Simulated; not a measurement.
Computed with DFT PBE, scalar-relativistic, plane waves, PAW. All cells share a 420 eV cutoff and Γ-centred k meshes spaced at most about 0.3 Å⁻¹ (about 0.25 or finer for metals, 2π included). No spin polarisation.

Each guess is relaxed in cell and atoms at zero pressure, on a coarse mesh first where it starts far from rest and then on a converged one. The steps can't lower the symmetry of the start, but it can rise. Energies are static (0 K, no zero-point motion).

Two unrelaxed guesses for ZrPb₂O₃:

A.

```xyz
6
Lattice="4.0112 0.0000 0.0000 -2.0056 3.4738 0.0000 0.0000 0.0000 8.3318" Properties=species:S:1:pos:R:3 pbc="T T T"
Zr    0.0000    0.0000    0.0000
Pb    0.0000    0.0000    2.4391
Pb    0.0000    0.0000    5.8928
O     2.0056    0.0000    4.1659
O    -1.0028    1.7369    4.1659
O     1.0028    1.7369    4.1659
```

B.

```xyz
6
Lattice="3.9084 0.0000 0.0000 -1.9542 3.3848 0.0000 0.0000 0.0000 8.5491" Properties=species:S:1:pos:R:3 pbc="T T T"
Zr    0.0000    0.0000    0.0000
Pb    0.0000    0.0000    2.4976
Pb    0.0000    0.0000    6.0515
O     0.0000    2.2565    4.2746
O     1.9542    1.1282    4.2746
O     0.0000    0.0000    4.2746
```

Question: Which guess leads to the lower structure, and by how much?

Answer: A ends lower, by 226 meV/atom. A: P6/mmm at 19.3 Å³/atom → P6/mmm at 22.0 Å³/atom; B: P6/mmm at 18.8 Å³/atom → P6/mmm at 20.0 Å³/atom. Counting O atoms around Pb and Zr (those within 1.25 times the shortest such distance or 1.15 times the sum of covalent radii, 1.27 where that leaves under three; a plus sign parts nearer from farther groups; the shortest distance is added where it exceeds 1.18 times the sum of covalent radii), the end of A has Zr 12+12 from 5.0 Å, Pb 6 from 2.6 Å and the end of B has Zr 14+12 from 5.0 Å, Pb 1. End of A. Conventional cell: a = 4.095 Å, c = 9.099 Å. Zr has 2 Pb at 3.02 Å; Pb is surrounded by 6 O at 2.56 Å, 1 Zr at 3.02 Å and 1 Pb at 3.06 Å; O is surrounded by 4 O at 2.05 Å and 4 Pb at 2.56 Å. End of B. Conventional cell: a = 3.714 Å, c = 10.034 Å. Zr has 2 Pb at 2.91 Å; Pb is surrounded by 1 O at 2.11 Å and 1 Zr at 2.91 Å; O on a site of symmetry -6m2 is surrounded by 6 O at 2.14 Å (long against the sum of covalent radii); 1 more site not described.

Ends held by symmetry can be saddle points. Neither end is the lowest form computed: that has space group P6/mmm (No. 191) and lies 0.86 eV/atom below the better end. Even the lowest of the cells shown lies +0.70 eV/atom against the elements. These runs have no spin–orbit coupling, which can matter for Pb. Some structure types and database cells were kept out of the candidates from the start, so a known form may be missing.
